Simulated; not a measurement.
Level of theory: DFT PBE, scalar-relativistic, plane waves, PAW. All cells share a 420 eV cutoff and Γ-centred k meshes spaced at most about 0.3 Å⁻¹ (about 0.25 or finer for metals, 2π included). No spin polarisation.

All energies are static (0 K, no zero-point motion).

Two forms of Cs3Pt were relaxed alike.

A.

Space group Pm-3m (No. 221). a = 5.698 Å, b = 5.698 Å, c = 5.698 Å, α = 90.00°, β = 90.00°, γ = 90.00°
| atom | site | symmetry | x | y | z |
| --- | --- | --- | --- | --- | --- |
| Cs | 3d | 4/mm.m | 0.0000 | 0.0000 | 0.5000 |
| Pt | 1b | m-3m | 0.5000 | 0.5000 | 0.5000 |

B.

Space group R-3c:H (No. 167). a = 8.961 Å, b = 8.961 Å, c = 23.694 Å, α = 90.00°, β = 90.00°, γ = 120.00°
| atom | site | symmetry | x | y | z |
| --- | --- | --- | --- | --- | --- |
| Cs | 18e | .2 | 0.3848 | 0.0000 | 0.2500 |
| Pt | 6b | -3. | 0.0000 | 0.0000 | 0.0000 |

**Question.** Which is lower in energy, and by how much?

**Answer.** B is lower, by 196 meV/atom. A has the Cu3Au (L1_2) type, space group Pm-3m (No. 221), 46.2 Å³/atom and no gap on its mesh; B has the AlF3 type, space group R-3c (No. 167), 68.7 Å³/atom and no gap. Counting all near atoms (those within 1.25 times the shortest distance at each site), A has Cs 12, Pt 12 and B has Cs 2, Pt 6. The lower one is the more open, so pressure narrows the difference. Origin: A, reached from a Materials Project cell; B, invented.

Spin–orbit coupling, which can matter for Pt, is left out. Cells relaxed within their symmetry can be saddle points.
